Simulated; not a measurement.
# A plane-wave run on CsLaZnP$_{3}$

Input file of the program:

```yaml
crystal:
  lattice:
    - [4.050693, -0.007782, -0.0033]
    - [2.040305, -7.788809, -0.025687]
    - [0.008743, -0.033127, -10.712923]
  atoms:
    - { symbol: Cs, position: [0.790344, 0.490694, 0.7349] }
    - { symbol: Cs, position: [0.237474, 0.499684, 0.223242] }
    - { symbol: La, position: [0.036708, 0.970184, 0.99492] }
    - { symbol: La, position: [0.034978, 0.980149, 0.487558] }
    - { symbol: Zn, position: [0.456838, 0.08371, 0.745767] }
    - { symbol: P, position: [0.539743, 0.929969, 0.285633] }
    - { symbol: P, position: [0.362625, 0.244234, 0.929005] }
    - { symbol: P, position: [0.611277, 0.797877, 0.456737] }
    - { symbol: P, position: [0.619232, 0.760489, 0.033198] }
    - { symbol: P, position: [0.419778, 0.246694, 0.555689] }
    - { symbol: P, position: [0.055697, 0.890116, 0.744521] }
    - { symbol: Zn, position: [0.974142, 0.124195, 0.2783] }
kpoints:
  mp_grid: { grid: [5, 3, 2], shift: [0.0, 0.0, 0.5] }
magnetization:
  spin_polarized: true
scf:
  occupations: { method: gaussian, width: 0.2183 }
  lower_state_search: "off"
  max_iter: 200
hamiltonian:
  pseudopotentials: { kind: paw }
  xc: pbe
total_charge: -1
basis:
  ecutwfc: 420
  fft_grid_basis: typed
output:
  forces: true
  stress: true
  eigenvalues: true
  bader: true
  populations: true
  elf: true
  write_potential: true
  volumetric_format: npy
  dos:
    e_range: [-12, 8]
    de: 0.05
    projected: { site_lists: { Cs: [Cs], La: [La], P: [P], Zn: [Zn] } }
checkpoint:
  read: saved_state
```

The run starts from an earlier solution of this cell. The state carries no moments; the state need not be the lowest.

Output (shortened):

```
La: projections on atomic orbitals take those of the free atom [Kr 4d10] 4f0 5s2 5p6 5d1 6s2, of charge +0.00 (hamiltonian.pseudopotentials.projection_atoms); the dataset's partial waves leave at most 1.9e-5 of an orbital's norm unspanned inside its sphere
Pseudopotentials: kind: paw
Pseudopotential: Cs, paw, valence charge 9, recommended cutoff 420 eV (normal), Cs.paw
Pseudopotential: La, paw, valence charge 11, recommended cutoff 420 eV (normal), La.paw
Pseudopotential: Zn, paw, valence charge 12, recommended cutoff 420 eV (normal), Zn.paw
Pseudopotential: P, paw, valence charge 5, recommended cutoff 420 eV (normal), P.paw
Functional definition: PBE
  exchange = pbe_x(kappa = kappa, mu = beta*pi^2/3)
  correlation = pbe_c(beta = beta)
Crystal: 12 atoms, lattice volume = 337.820 Å³
Basis set: ecut = 420 eV, 6659 PW (Γ), exchange–correlation on 60×108×144 points (8 copies of the dense FFT grid, shifted against one another)
Bands: 60, of which v1, the nominal top of the filled ones, is band 48 counted from 1 (47 counted from 0)
Symmetry: 1 space group operations
Space group: P1 (ITA 1), of the structure as read, at distance tolerance 7.0e-5 Å
k-points: 15 of 30 (time reversal used)
Initial density: read from a saved state, or passed on in memory by an earlier SCF of this step, an earlier step, the calling program or the single point that the run made first
Functional: x = pbe(κ = 0.804, μ = 0.2195), c = pbe(β = 0.0667)
Magnetization: 0.0000 μB (47.5000 up, 47.5000 down)
Absolute magnetization: 0.0000 μB (∫|ρ↑−ρ↓|)
Spin contamination: 0.0000 ħ² per cell (⟨S²⟩ above its minimum at these occupations)
Per-site moments (μB) at R_I (Å): [(0.0, 1.3836), (0.0, 1.4351), (0.0, 1.0555), (0.0, 1.0076), (0.0, 0.9628), (0.0, 0.8647), (0.0, 0.9628), (0.0, 0.8647), (0.0, 1.0555), (0.0, 0.9898), (0.0, 1.0406), (0.0, 0.9995)]
Free energy (F): -35008.1878 eV
Harris-Foulkes:  -35008.1878 eV  (|F-HF|=2.59e-8)
Internal energy: -35008.0202 eV  (E = F + TS)
E sigma→0 (E₀):  -35008.1040 eV
Entropy (-TS):   -0.1676 eV (-13.966 meV/atom)
Fermi energy:    6.6899 eV
--- Per-component energies (eV) ---
  E_band       = -178.1750
  E_kinetic    = 1377.7154
  E_local      = -7099.5284  (includes V_loc(G=0)·N_el)
  E_nonlocal   = 1681.6086
  E_hartree    = 2945.9600
  E_xc         = -1284.2291
  E_vxc        = -1034.0028  (∫ρ·V_xc dr)
  E_paw        = -28032.6695  (= ΣΔE_a)
  E_vpaw       = -995.8841  (= ΣTr[D̂ρ^β])
  E_aug_tail   = -0.0007  (compensation charges beyond the density's cutoff)
  E_ewald      = -4596.8764
  E_smearing   = -0.1676  (= −TS)
  E_deformation_potential = -13.5125  (in the stress; not in F)
--- Forces (eV/Å), atoms counted from 1 ---
  atom   1  Cs    -0.1628    -0.5866    -0.1246
  atom   2  Cs     0.1280     0.0077    -0.1558
  atom   3  La    -1.1998    -2.5993     0.2494
  atom   4  La    -1.3453    -2.9978    -4.1872
  atom   5  Zn     0.1047     0.4234     0.3252
  atom   6  P      0.8096     0.2835     1.4746
  atom   7  P      0.3928     0.1399    -0.5921
  atom   8  P      1.0176     4.4839     1.0072
  atom   9  P      0.7894     2.0604    -1.0897
  atom  10  P     -0.2899     0.0888     0.4105
  atom  11  P      0.1743     0.0944     0.3555
  atom  12  Zn    -0.4186    -1.3983     2.3270
--- Stress (GPa, compression-positive) ---
        8.4908       1.6599       0.2220
        1.6599       5.6345      -1.1748
        0.2220      -1.1748       1.5610
  P = ⅓ Tr σ = 5.2288 GPa (52.288 kbar)
--- Löwdin populations: 12 sites ---
  site symbol       q [e]    m [muB]
     0     Cs      8.2748     0.0000
     1     Cs      8.3161     0.0000
     2     La     11.1800     0.0000
     3     La     11.6193     0.0000
     4     Zn     10.7194     0.0000
     5      P      5.3280     0.0000
     6      P      5.7696     0.0000
     7      P      5.0174     0.0000
     8      P      5.3586     0.0000
     9      P      5.7357     0.0000
    10      P      5.6169     0.0000
    11     Zn     11.1818     0.0000
  spilling = 0.0093 (of n_electrons = 95.0000)
```

Origin: a cell with a point defect, so it need not be a known compound. Caveats: the input typed no starting moments; the k mesh is coarse if the cell is a metal; atoms or cell far from equilibrium; charged cell with a uniform background; wide smearing; f levels without a U or exact exchange are poorly placed.

Timing: the run behind this (12 atoms in its input) took 89 s (wall time) on 2 threads (processor not recorded). The program was a development build.
